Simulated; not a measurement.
Computed with an electronic-structure code, DFT PBE, scalar-relativistic, plane waves, PAW. All cells share a 420 eV cutoff and Γ-centred k meshes spaced at most about 0.3 Å⁻¹ (about 0.25 or finer for metals, 2π included). No spin polarisation.

Each guess is relaxed in cell and atoms at zero pressure, on a coarse mesh first where it starts far from rest and then on a converged one. The steps can't lower the symmetry of the start, but it can rise. Energies are static (0 K, no zero-point motion).

Two unrelaxed guesses for SiB₅:

Guess 1.

```cif
data_structure
_symmetry_space_group_name_H-M 'P-62m'
_symmetry_Int_Tables_number 189
_cell_length_a 4.3660
_cell_length_b 4.3660
_cell_length_c 3.9552
_cell_angle_alpha 90.000
_cell_angle_beta 90.000
_cell_angle_gamma 120.000
_cell_volume 65.29
loop_
_atom_site_label
_atom_site_type_symbol
_atom_site_symmetry_multiplicity
_atom_site_Wyckoff_symbol
_atom_site_fract_x
_atom_site_fract_y
_atom_site_fract_z
_atom_site_occupancy
Si1 Si 1 b 0.00000 0.00000 0.50000 1
B1 B 2 d 0.33333 0.66667 0.50000 1
B2 B 3 f 0.00000 0.68848 0.00000 1
```

Guess 2.

```cif
data_structure
_symmetry_space_group_name_H-M 'P6/mmm'
_symmetry_Int_Tables_number 191
_cell_length_a 4.3589
_cell_length_b 4.3589
_cell_length_c 3.5035
_cell_angle_alpha 90.000
_cell_angle_beta 90.000
_cell_angle_gamma 120.000
_cell_volume 57.65
loop_
_atom_site_label
_atom_site_type_symbol
_atom_site_symmetry_multiplicity
_atom_site_Wyckoff_symbol
_atom_site_fract_x
_atom_site_fract_y
_atom_site_fract_z
_atom_site_occupancy
Si1 Si 1 a 0.00000 0.00000 0.00000 1
B1 B 2 c 0.33333 0.66667 0.00000 1
B2 B 3 g 0.50000 0.00000 0.50000 1
```

Question: Do they relax into the same structure? If not, which is lower?

Answer: No. Guess 2 ends lower, by 186 meV/atom. Guess 1: P-62m at 10.9 Å³/atom → P-62m at 8.0 Å³/atom; Guess 2: P6/mmm at 9.6 Å³/atom → P6/mmm (CaCu5 type) at 7.8 Å³/atom. Counting B atoms around Si (those within 1.25 times the shortest such distance or 1.15 times the sum of covalent radii; the shortest distance is added where it is long for a bond), the end of guess 1 has Si 6 and the end of guess 2 has Si 18 from 2.5 Å. The end of guess 1 holds B–B nets (shortest 1.88 Å); the end of guess 2 holds B–B bonds in all directions (shortest 1.89 Å). End of guess 1. Conventional cell: a = 3.444 Å, c = 4.664 Å. Si has 6 B at 1.99 Å; B on a site of symmetry -6 is surrounded by 3 Si at 1.99 Å and 3 B at 1.99 Å; B on a site of symmetry m2m is surrounded by 2 B at 1.88 Å and 4 B at 2.04 Å. End of guess 2. Conventional cell: a = 4.374 Å, c = 2.821 Å. Si is surrounded by 18 B at 2.53–2.60 Å and 2 Si at 2.82 Å; around B on a site of symmetry -6m2 lie 6 B at 1.89 Å, 3 B at 2.53 Å and 3 Si at 2.53 Å; around B on a site of symmetry mmm lie 4 B at 1.89 Å, 4 B at 2.19 Å and 4 Si at 2.60 Å.

Ends held by symmetry can be saddle points. Neither end is the lowest form computed: that has space group P-6m2 (No. 187) and lies 0.76 eV/atom below the better end. Even the lowest of the cells shown lies +1.21 eV/atom against the elements. No dispersion correction is applied, so the spacing and binding between layers, chains or molecules are poorly described (P-62m), and this can change margins and order among such cells. Some candidate types were left out of the draw beforehand, so a known form may be missing.
